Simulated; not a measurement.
All numbers below come from an electronic-structure code, DFT PBE, scalar-relativistic, plane waves, PAW. Plane waves to 420 eV, a 10×10×10 mesh through Γ for the 9-atom cell and 0.02 eV Gaussian smearing; no spin polarisation.

Formation energies are uncorrected and count from the elements' standard states at the same level.

Problem. Find a candidate tetragonal semiconductor that holds Hf and 2 more elements, with a gap near 1.4 eV, a formation energy near −2.68 eV/atom and about 11 Å³ per atom, in a cell of 9 atoms.

Solution. Hf₂SnO₆, space group I4/mmm (No. 139). Around Hf lie 8 O at 2.21 Å; Sn has 8 O at 2.22 Å; O on a site of symmetry -4m2 is surrounded by 4 Hf at 2.21 Å and 6 O at 2.55–2.56 Å; O on a site of symmetry 2mm is surrounded by 2 Hf at 2.21 Å, 2 Sn at 2.22 Å and 6 O at 2.55–2.58 Å.

Space group I4/mmm (No. 139). a = 3.617 Å, b = 3.617 Å, c = 15.342 Å, α = 90.00°, β = 90.00°, γ = 90.00°
| atom | site | symmetry | x | y | z |
| --- | --- | --- | --- | --- | --- |
| Hf | 4e | 4mm | 0.5000 | 0.5000 | 0.3327 |
| Sn | 2b | 4/mmm | 0.5000 | 0.5000 | 0.0000 |
| O | 4d | -4m2 | 0.0000 | 0.5000 | 0.2500 |
| O | 8g | 2mm. | 0.5000 | 0.0000 | 0.0841 |

The volume per atom is 11.15 Å³ and the density is 9.46 g/cm³. The energy over the elements is −2.683 eV/atom. The gap on the 10×10×10 mesh of the 9-atom cell is 1.40 eV.

It was reached by relaxing an invented guess, and it needn't be the stable form of this composition. The answer needn't be unique; the calculation gave this one.

These runs have no spin–orbit coupling, which can matter for Hf. Kohn–Sham gaps at this level usually fall short of measured ones. A structure relaxed within its symmetry needn't be a true minimum.

Wall time of the runs with 9 atoms in the input, where recorded: PBE single point, 15 s; PBE cell relaxation (2 runs), 1.9 to 2.1 min each. They ran on one thread of Arm Neoverse V2. Launch command: `dft run input.yaml --threads 1 --pin off --max-ram 2560MiB --backend cpu --events-out ev --progress --plain --runs-dir out`. This isn't a like-for-like benchmark. The hosts were shared with other jobs. The program was a development build.
